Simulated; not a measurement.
**rocksalt-structured ThS**

**The experiment.** The Crystallography Open Database holds a cell as deposited of cubic ThS (space group Fm-3m), temperature not stated (1971): a = 5.671 Å, 22.80 Å³/atom.

Level of theory: DFT, PBE, scalar-relativistic, no spin polarisation; plane waves to 420 eV with PAW datasets, Γ-centred 10×10×10 mesh, 0.05 eV Gaussian smearing; PAW files: the program's generated set soft_2.

```
Th S
1.0
     0.00000    2.85737    2.85737
     2.85737    0.00000    2.85737
     2.85737    2.85737    0.00000
Th S
1 1
Direct
  0.50000 0.50000 0.50000
  0.00000 0.00000 0.00000
```

The start was a prototype's sites filled with these elements; the Crystallography Open Database holds the compound in this structure.

The cell above was scaled in volume, its shape and atoms being fixed by the lattice's symmetry. Energies are counted from the cell above.

Cell and atoms are those of this level's equilibrium.

```json
{"V (Å³/atom)": "22.046", "ΔE (meV/atom)": "29.18", "P from the stress (GPa)": "7.67"}
{"V (Å³/atom)": "22.396", "ΔE (meV/atom)": "15.01", "P from the stress (GPa)": "5.35"}
{"V (Å³/atom)": "22.863", "ΔE (meV/atom)": "3.62", "P from the stress (GPa)": "2.53"}
{"V (Å³/atom)": "23.329", "ΔE (meV/atom)": "0.00", "P from the stress (GPa)": "0.01"}
{"V (Å³/atom)": "23.796", "ΔE (meV/atom)": "3.33", "P from the stress (GPa)": "-2.24"}
{"V (Å³/atom)": "24.262", "ΔE (meV/atom)": "12.88", "P from the stress (GPa)": "-4.25"}
{"V (Å³/atom)": "24.962", "ΔE (meV/atom)": "37.43", "P from the stress (GPa)": "-6.88"}
{"V (Å³/atom)": "25.662", "ΔE (meV/atom)": "72.52", "P from the stress (GPa)": "-9.07"}
```

Problem. Do the energies and the pressures agree? Compare −ΔE/ΔV between neighbouring points (1 meV/Å³ = 0.1602 GPa) with the mean of their pressures.

Solution. 
| interval (Å³/atom) | −ΔE/ΔV (GPa) | mean P (GPa) |
| --- | --- | --- |
| 22.05 to 22.40 | 6.5 | 6.5 |
| 22.40 to 22.86 | 3.9 | 3.9 |
| 22.86 to 23.33 | 1.2 | 1.3 |
| 23.33 to 23.80 | -1.1 | -1.1 |
| 23.80 to 24.26 | -3.3 | -3.2 |
| 24.26 to 24.96 | -5.6 | -5.6 |
| 24.96 to 25.66 | -8.0 | -8.0 |
They differ by 0.06 GPa at most.

Problem. What do the two routes give for V0, B0 and B0′?

Solution. A third-order Birch–Murnaghan fit of the energies: V0 = 23.33 Å³/atom, B0 = 119 GPa, B0′ = 4.6. A polynomial of P in ln V, with B = −dP/d ln V at P = 0: V0 = 23.33 Å³/atom, B0 = 119 GPa, B0′ = 4.6.

B0·V0 = 119.1 GPa × 23.33 Å³ = 17.34 eV/atom sets the scale: near the minimum ΔE ≈ ½ B0 V0 x², with x = V/V0 − 1, and a pressure of 1.2 GPa squeezes the volume by about 1 %. At the ends of the curve: x = −5.5 % predicts 26.3 meV/atom and the run gives 29.2; x = +10.0 % predicts 86.7 meV/atom and the run gives 72.5. The curve is steeper than the parabola on the compressed side and flatter on the expanded side: the bulk modulus rises with pressure.

**Against experiment.** PBE gives 5.715 Å and 23.33 Å³/atom, +2.3 % in volume (+0.8 % in length) from the database's cell. PBE usually overestimates volumes by a few per cent. Spin–orbit coupling, left out, also moves the volume of such heavy elements' compounds.

Scalar-relativistic only: spin–orbit splittings of the heavy atoms' levels are missing. The run is a metal.

Timing: 8 of the runs behind this (PBE single point; inputs of 2 atoms) took 1.8 to 14 s of wall time each (median 1.9 s), on 2 threads (processor not recorded). The program was a development build.
